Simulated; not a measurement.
Structure: CSiHH as a chair-type functionalised monolayer, at its r2SCAN minimum. In-plane lattice: a = 3.103 Å, b = 3.103 Å, γ = 120.0°; thickness between the outer nuclei 3.16 Å. Around C lie 1 H at 1.10 Å and 3 Si at 1.88 Å; around Si lie 1 H at 1.49 Å and 3 C at 1.88 Å; around H lie 1 C at 1.10 Å; around H lie 1 Si at 1.49 Å.

```
C Si H
1.0
     3.10333    0.00000    0.00000
    -1.55166    2.68756    0.00000
     0.00000    0.00000   29.87067
C Si H
1 1 2
Direct
  0.33333 0.66667 0.34459
  0.66667 0.33333 0.32549
  0.33333 0.66667 0.38144
  0.66667 0.33333 0.27572
```
The sheet repeats along a and b alone.

5 runs of the program on this cell differ in the functional (and in the settings that go with it). Levels are in eV from each run's valence top; v1 is the last filled band, c1 the first empty one.

Run A, mean stress -1.3 N/m (compression positive):

| point | v5 | v3 | v1 | c1 | c2 | c3 |
| --- | --- | --- | --- | --- | --- | --- |
| Γ | -13.37 | -2.28 | 0.00 | 3.86 | 4.98 | 5.68 |
| M | -10.77 | -4.43 | -1.62 | 3.99 | 6.03 | 6.91 |
| K | -10.31 | -4.59 | -2.03 | 5.08 | 7.19 | 7.22 |

Run B, mean stress 0.0 N/m (compression positive):

| point | v5 | v3 | v1 | c1 | c2 | c3 |
| --- | --- | --- | --- | --- | --- | --- |
| Γ | -14.22 | -2.49 | 0.00 | 4.41 | 5.11 | 6.06 |
| M | -11.66 | -4.67 | -1.69 | 4.55 | 6.71 | 7.65 |
| K | -11.21 | -4.70 | -2.27 | 5.76 | 7.81 | 7.95 |

Run C, mean stress -0.3 N/m (compression positive):

| point | v5 | v3 | v1 | c1 | c2 | c3 |
| --- | --- | --- | --- | --- | --- | --- |
| Γ | -14.69 | -2.59 | 0.00 | 4.88 | 5.53 | 6.49 |
| M | -12.04 | -4.82 | -1.75 | 5.20 | 7.38 | 8.30 |
| K | -11.59 | -4.86 | -2.36 | 6.43 | 8.52 | 8.64 |

Run D, mean stress -0.1 N/m (compression positive):

| point | v5 | v3 | v1 | c1 | c2 | c3 |
| --- | --- | --- | --- | --- | --- | --- |
| Γ | -14.92 | -2.63 | 0.00 | 5.20 | 5.94 | 6.90 |
| M | -12.19 | -4.92 | -1.78 | 5.95 | 8.08 | 8.89 |
| K | -11.71 | -4.98 | -2.40 | 7.18 | 9.26 | 9.31 |

Run E, mean stress -0.1 N/m (compression positive):

| point | v5 | v3 | v1 | c1 | c2 | c3 |
| --- | --- | --- | --- | --- | --- | --- |
| Γ | -14.87 | -2.61 | 0.00 | 4.59 | 5.50 | 6.37 |
| M | -12.14 | -4.88 | -1.77 | 5.21 | 7.33 | 8.15 |
| K | -11.66 | -4.94 | -2.38 | 6.43 | 8.50 | 8.55 |

Question: Match the runs to LDA, r2SCAN, r2SCANh, HSE06, PBE0.

Answer: A is LDA, B is r2SCAN, C is r2SCANh, D is PBE0, E is HSE06. In order of the gap: LDA 3.86, r2SCAN 4.41, HSE06 4.59, r2SCANh 4.88, PBE0 5.20 eV.

Values at 0 K without nuclear motion; spin polarisation is off, and the phase may be a hypothetical one.

The program warns that its thresholds are loose for a hybrid's stress.

The meshes of the hybrids are coarse, so their gaps aren't converged to the digits shown.

Timing: 8 timed runs behind this (inputs of 4 atoms) needed 1.5 to 23 s of wall time each (median 10 s), on 4 threads of Intel Xeon 6975P-C (Granite Rapids). For example: LDA single point, 1.5 s; PBE band structure, 2.1 s; PBE relaxation, 8.2 s; r2SCAN relaxation, 12 s; PBE0 single point, 19 s; r2SCANh single point, 23 s. Launch command: `dft run input.yaml --threads 4 --pin off --max-ram 5529MiB --backend cpu --events-out ev --progress --plain --runs-dir out`. This isn't a like-for-like benchmark. The hosts were shared, so the times are rough. The program was a development build.
